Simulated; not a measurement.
All numbers below come from DFT PBE, scalar-relativistic, plane waves, PAW, and for the lanthanide a 4f-in-core norm-conserving potential. Settings: cutoff 690 eV, Γ-centred meshes spaced at most about 0.3 Å⁻¹, and about 0.25 Å⁻¹ or finer for metals (2π included), Gaussian smearing. No spin polarisation in the final relaxations.

Energies over the elements count from the elements' standard structures at the same level, with no fitted energy shifts.

A relaxed structure of TmZn has 21.63 Å³/atom, −0.38 eV/atom against the elements, no gap on its mesh:

```
CELL_PARAMETERS angstrom
3.51023 0.00000 0.00000
0.00000 3.51023 0.00000
0.00000 0.00000 3.51023
ATOMIC_POSITIONS crystal
Tm 0.50000 0.50000 0.50000
Zn 0.00000 0.00000 0.00000
```

Question: Predict cell, energy and gap of TmCu with the same space group and Wyckoff sites.

Answer: TmCu has a = 3.410 Å: 19.82 Å³/atom, −0.35 eV/atom against the elements, no gap on its mesh. The volume per atom changes by -8.3 % and the formation energy by +0.03 eV/atom (from unrounded values). Covalent radii: Zn 1.22 Å, Cu 1.32 Å; electronegativities 1.65 and 1.90. The cell doesn't follow the covalent radius here. Tm has 8 Cu at 2.95 Å and 6 Tm at 3.41 Å; around Cu lie 8 Tm at 2.95 Å and 6 Cu at 3.41 Å.

```cif
data_structure
_symmetry_space_group_name_H-M 'Pm-3m'
_symmetry_Int_Tables_number 221
_cell_length_a 3.4099
_cell_length_b 3.4099
_cell_length_c 3.4099
_cell_angle_alpha 90.000
_cell_angle_beta 90.000
_cell_angle_gamma 90.000
_cell_volume 39.65
loop_
_atom_site_label
_atom_site_type_symbol
_atom_site_symmetry_multiplicity
_atom_site_Wyckoff_symbol
_atom_site_fract_x
_atom_site_fract_y
_atom_site_fract_z
_atom_site_occupancy
Tm1 Tm 1 a 0.00000 0.00000 0.00000 1
Cu1 Cu 1 b 0.50000 0.50000 0.50000 1
```

The two cells were relaxed from separate starts that ended on the same group and sites; neither need be the stable form of its compound. Cells relaxed within their symmetry can be saddle points. Some candidate types were left out of the draw beforehand, so a known form may be missing.

The lanthanide is trivalent by construction, without f bands, f moments or other valences. The reference runs of the other elements, and any phases without the lanthanide, used 420 eV, which shifts energies against them by under 10 meV/atom. The lanthanide's reference is the lowest of its hcp, dhcp and fcc cells.

Cost: of two of the runs behind this (PBE cell relaxation; inputs of 2 atoms), the shorter took 98 s of wall time and the longer 1.9 min, on one thread of Intel Xeon at 2.5 GHz (Skylake/Cascade Lake). Launch command: `dft run input.yaml --threads 1 --pin off --max-ram 2560MiB --backend cpu --events-out ev --progress --plain --runs-dir out`. The hosts were shared with other jobs. The program was a development build.
